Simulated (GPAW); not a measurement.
CuS:

```
Cu S
1.0
     3.43555    0.00000    0.00000
    -1.71777    2.97527    0.00000
     0.00000    0.00000    3.35293
Cu S
1 1
Direct
  0.00000 0.00000 0.00000
  0.66667 0.33333 0.50000
```

Measurements of this composition are mostly on another form, of space group No. 194.

Base run:

```yaml
Program: GPAW 26.7.0
Functional: r2SCAN
Potentials_or_basis: GPAW PAW data sets (gpaw-data 1.2.1)
Cutoff: 600 eV
Basis: pw
k_mesh: 6 × 6 × 6
Occupations: gaussian, width 0.05 eV
Spin: collinear spin, ferromagnetic start
Starting_moments: "[0.6, 0.0] μB"
Hubbard_terms: Cu d U = 7 eV
```

Its results: band gap on the k mesh none (metal or under the smearing width); pressure -8.8 GPa; net moment 0.27 μB per cell; site moments Cu +0.07; S +0.13 μB.

Task: The run is repeated on the same cell with these changes: hubbard terms from Cu d U = 7 eV to Cu d U = 5 eV. What comes out?

Result: Band gap on the k mesh none (metal or under the smearing width); pressure -9.4 GPa; net moment 0.24 μB per cell; site moments Cu +0.08; S +0.11 μB.

Caveats: with these Cu and Au data sets, volumes or pressures lay over 1.5 % or 2 GPa off other programs in two to four cells of ten; the PAW data sets were made with another functional, which shifts forces and pressure a little.

Not every run made on this cell is shown here.

Of two timed runs behind this (r2SCAN+U single point; inputs of 2 atoms), the shorter took 41 s of wall time and the longer 76 s, on one thread of Arm Neoverse V2 or Intel Xeon 6975P-C (Granite Rapids). The hosts were shared with other jobs.
